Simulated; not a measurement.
**Trial structures of B3N2Cl: starts and ends**

Method: DFT PBE, scalar-relativistic, plane waves, PAW. All cells share a 420 eV cutoff and Γ-centred k meshes spaced at most about 0.3 Å⁻¹ (about 0.25 or finer for metals, 2π included). No spin polarisation in the final relaxations.

Each guess was relaxed in cell and atoms at zero pressure, within the symmetry of its start. These are static total energies at zero pressure. Coordination counts B or N atoms around Cl (for each partner element, those within 1.25 times its shortest distance or 1.15 times the sum of covalent radii, where it is the nearest in units of that sum or under 1.3; a plus sign parts groups by distance over the sum of covalent radii; the shortest distance is added where it exceeds 1.18 times the sum of covalent radii).

| guess | made from | start group | V start (Å³/atom) | end group | V end (Å³/atom) | coordination at the end | gap on mesh (eV) | E over the lowest end (meV/atom) |
| --- | --- | --- | --- | --- | --- | --- | --- | --- |
| 1 | LaZn2Ni3 type | P6/mmm | 12.2 | P6/mmm | 7.7 | Cl 12 from 2.6 Å | 0 | 1266 |
| 2 | Al3Ni2Pt type | P4/mmm | 11.3 | P4/mmm | 12.0 | Cl 2+8 from 4.3 Å | 0 | 837 |
| 3 | CsLi2I3 type | P-4m2 | 13.1 | P-4m2 | 7.9 | Cl 8 from 2.5 Å | 0 | 0 |
| 4 | random cell | P4mm | 13.5 | P4mm | 11.3 | Cl 4 | 0 | 933 |
| 5 | random cell | P6/mmm | 13.3 | P6/mmm | 15.9 | Cl 2 | 0 | 940 |
| 6 | Y2NiRu3 type | R-3m | 12.6 | ? | ? | ? | ? | ? |

Guess 6 as it starts:

```yaml
crystal:
  lattice:
    - [2.36158, 1.36346, 3.92553]
    - [-2.36158, 1.36346, 3.92553]
    - [0.00000, -2.72691, 3.92553]
  atoms:
    - { symbol: B, position: [0.00000, 0.50000, 0.50000] }
    - { symbol: B, position: [0.50000, 0.50000, 0.00000] }
    - { symbol: B, position: [0.50000, 0.00000, 0.50000] }
    - { symbol: N, position: [0.12304, 0.12304, 0.12304] }
    - { symbol: N, position: [0.87696, 0.87696, 0.87696] }
    - { symbol: Cl, position: [0.50000, 0.50000, 0.50000] }
```

Question: Fill in the missing row: what does this guess relax into, and where does it rank?

Answer: It ends in space group R-3m (No. 166), with a = 3.398 Å, c = 19.700 Å, 10.9 Å³/atom and no gap. It lies 1.21 eV/atom over the lowest end, above guess 5 and below guess 1. Counting B or N atoms around Cl, this end has Cl 6 from 3.0 Å and the lowest (guess 3) has Cl 8 from 2.5 Å. This end holds B–B nets (shortest 1.70 Å); in the lowest (guess 3) the shortest B–B distance is 2.55 Å.

```xyz
6
Lattice="1.6991 0.9810 6.5668 -1.6991 0.9810 6.5668 0.0000 -1.9620 6.5668" Properties=species:S:1:pos:R:3 pbc="T T T"
B    -0.8496   -0.4905    6.5668
B     0.0000    0.9810    6.5668
B     0.8496   -0.4905    6.5668
N     0.0000    0.0000    0.9694
N     0.0000    0.0000   18.7310
Cl    0.0000    0.0000    9.8502
```

Formation energies are uncorrected and refer to the elements' standard structures at the same level (Cl₂, N₂ as molecules).

Question: Is the lowest end bound against the elements?

Answer: No: its formation energy is +0.23 eV/atom. It can't be a ground state, since the elements alone are lower.

The k mesh leaves some 4 meV/atom of noise in the energy of each metallic cell. Weakly bound directions are ill-defined at this level, which has no dispersion term (P4/mmm, P4mm, P6/mmm at 15.9 Å³/atom, R-3m), and this can change margins and order among such cells. A magnetic state wasn't ruled out in cells without spin, among them P4mm, P6/mmm at 15.9 Å³/atom, R-3m. Cells relaxed within their symmetry can be saddle points. A lower structure may well exist outside this small set. Some candidate types were left out of the draw beforehand, so a known form may be missing.

Cost: 6 of the runs behind this (PBE cell relaxation; inputs of 6 atoms) took 55 s to 4.2 min of wall time each (median 2.4 min), on one thread of Intel Xeon at 2.5 GHz (Skylake/Cascade Lake). Launch command: `dft run input.yaml --threads 1 --pin off --max-ram 2560MiB --backend cpu --events-out ev --progress --plain --runs-dir out`. The hosts were shared with other jobs. The program was a development build.
